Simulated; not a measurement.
Calculated core-electron binding energies for NaH₄ClO₂

Cell: an entry of the Crystallography Open Database (COD) whose atoms were relaxed with PBE, the cell held; a hole's nearest image is 6.3 Å away.

```cif
data_NaH4ClO2
_symmetry_space_group_name_H-M 'P2_1/c'
_symmetry_Int_Tables_number 14
_cell_length_a 6.3313
_cell_length_b 10.1178
_cell_length_c 6.5029
_cell_angle_alpha 90.000
_cell_angle_beta 114.407
_cell_angle_gamma 90.000
loop_
_atom_site_label
_atom_site_type_symbol
_atom_site_symmetry_multiplicity
_atom_site_Wyckoff_symbol
_atom_site_fract_x
_atom_site_fract_y
_atom_site_fract_z
Na1 Na 4 e 0.0177 0.1692 0.4508
H5 H 4 e 0.7694 0.4141 0.2192
H9 H 4 e 0.6238 0.3059 0.0557
H13 H 4 e 0.3857 0.5214 0.2539
H17 H 4 e 0.2520 0.4575 0.3851
Cl21 Cl 4 e 0.2936 0.1194 0.2117
O25 O 4 e 0.7806 0.3231 0.1698
O29 O 4 e 0.2321 0.4884 0.2344
```

One atom of each set is listed.

The numbers come from a DFT calculation (PBE, plane waves and PAW, scalar-relativistic, 420 eV cutoff, Γ-centred 4×2×3 k-points, fixed occupations).

Each value is a total-energy difference between the cell with one core hole and the ground state (ΔSCF), counted from the top of the valence band. The valence electrons get no spin in the cell with the hole, so they can't polarise against the unpaired core electron; that puts absolute values high, by some tenths of an eV and in some cases by about 1 eV. The periodic images are corrected with the calculated ε∞ = 2.24, 2.25, 2.29.

Question: What binding energies does the calculation give for Na 1s, Cl 2p, O 1s?

Answer: 

```tsv
line	atom	first shell	E_B (eV)	shift from the lowest of its kind (eV)	j = l + ½ / j = l − ½ (eV)
Na 1s	1	4 O at 2.39–2.46 Å, 2 Cl at 2.82–2.84 Å	1067.5	–	–
Cl 2p	21	2 Na at 2.82–2.84 Å; also 4 H at 2.17–2.47 Å	196.4	–	195.9 / 197.5
O 1s	25	2 H at 0.98–0.99 Å, angle 103°; also 2 Na at 2.40–2.46 Å	530.0	0.14	–
O 1s	29	2 H at 0.99 Å, angle 105°; also 2 Na at 2.39 Å	529.9	0.00	–
```

For p, d and f shells E_B is the weighted mean of the two lines, whose splitting comes from the free atom's Dirac orbitals.

The program doubts some values: the hole's higher moments are large; the potential far from the hole hasn't levelled off. Shifts between sites are good to a few tenths of an eV; absolute PBE values can be off by an eV or more. Multiplets, satellites and widths aren't calculated.

The run took 6.3 min of wall time (6.4 min of CPU time) and 0.81 GiB at its peak, on 1 thread of Arm Neoverse V1 (aarch64; 8 cores open to the job, memory cap 3.0 GiB, no GPU), a shared host with a load of 0.5 a core.
